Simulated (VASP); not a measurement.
Input of a VASP 6.6.1 run:

POSCAR

```
AlGaP2
1.0
    1.9325469429      1.1157564977      6.4539671561
   -1.9325469429      1.1157564977      6.4539671561
    0.0000000000     -2.2315129954      6.4539671561
Al Ga P
1 1 2
Direct
    0.9997176206     -0.0002823794     -0.0002823794
    0.4994500004      0.4994500004      0.4994500004
    0.3754125333      0.3754125333      0.3754125333
    0.8754198458      0.8754198458      0.8754198458
```

INCAR.step1

```
SYSTEM = AlGaP2
ALGO = Normal ; EDIFF = 1E-4
ENCUT = 520 ; GGA = PE
ISMEAR = 0 ; LASPH = .TRUE.
LCHARG = .FALSE. ; LREAL = .FALSE.
LWAVE = .TRUE. ; NBANDS = 21
NELM = 100 ; PREC = Accurate
SIGMA = 0.01
```

File INCAR.step2:

```
SYSTEM = AlGaP2
ALGO = Normal ; EDIFF = 1E-6
ENCUT = 520 ; ISIF = 2
ISMEAR = 0 ; ISTART = 1
LASPH = .TRUE. ; LCHARG = .TRUE.
LELF = .TRUE. ; LMIXTAU = .TRUE.
LREAL = .FALSE. ; LVHAR = .TRUE.
LWAVE = .FALSE. ; METAGGA = R2SCAN
NBANDS = 21 ; NELM = 100
PREC = Accurate ; SIGMA = 0.01
```

KPOINTS

```
k-points
0
G
  8 8 8
  0 0 0
```

Potentials or basis: VASP PAW PBE potentials, release 64 (Al, Ga_d, P).

Launch:

```console
$ cat potpaw_PBE.64/Al/POTCAR potpaw_PBE.64/Ga_d/POTCAR potpaw_PBE.64/P/POTCAR > POTCAR
$ cp INCAR.step1 INCAR
$ mpirun -np 1 vasp_std > vasp.out
$ cp INCAR.step2 INCAR
$ mpirun -np 1 vasp_std > vasp.out
```

(1) What does it give for the band gap on the k mesh?

(2) What does it give for the pressure?

(3) What does it give for the largest force?

Answers

(1) 1.78 eV, indirect (least direct gap 2.23 eV).

(2) -2.0 GPa.

(3) 0.023 eV/Å.

Caveat: the PAW data sets were made with another functional, which shifts forces and pressure a little.

Run time: the r2SCAN single point behind this (4 atoms in its input) took 16 min on one MPI rank of AMD EPYC 9R14 (Zen 4). The host was shared with other jobs, which can slow a run.
